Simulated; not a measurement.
## Cd, fcc: geometry optimisation

The calculation used DFT, r2SCAN, plane waves (500 eV) with PAW, scalar-relativistic. (PAW data from PBE, frozen cores regenerated.)

k-point mesh 12×12×12, Fermi-Dirac smearing 0.1 eV, no spin polarisation. Cell and atoms relax.

Starting structure:

```yaml
crystal:
  lattice:
    - [0.00000, 2.20992, 2.20992]
    - [2.20992, 0.00000, 2.20992]
    - [2.20992, 2.20992, 0.00000]
  atoms:
    - { symbol: Cd, position: [0.00000, 0.00000, 0.00000] }
```

Question: What cell does the relaxation end in?

Answer: Fm-3m with a = 4.432 Å; 21.76 Å³ per atom against 21.59 at the start (0.8 %).

Question: How much energy does the relaxation gain?

Answer: 0.2 meV per atom.

Path of the relaxation (the plane waves are chosen anew near the end, which can shift the energy a little):

```json
{"step": "0", "E − E(final) (meV/atom)": "0.20", "V (Å³/atom)": "21.585", "P (GPa)": "0.39", "max force (eV/Å)": "0.000"}
{"step": "1", "E − E(final) (meV/atom)": "0.13", "V (Å³/atom)": "21.757", "P (GPa)": "-0.03", "max force (eV/Å)": "0.000"}
{"step": "2", "E − E(final) (meV/atom)": "0.00", "V (Å³/atom)": "21.757", "P (GPa)": "-0.03", "max force (eV/Å)": "0.000"}
```

Time and hardware: the r2SCAN relaxation behind this took 12 s (wall time) on one thread of Intel Xeon Platinum 8259CL (Skylake/Cascade Lake). Launch command: `dft run input.yaml --threads 1 --pin off --max-ram 3584MiB --backend cpu --events-out ev --progress --plain --runs-dir out`. The host was shared, so the time is rough. The program was a development build.
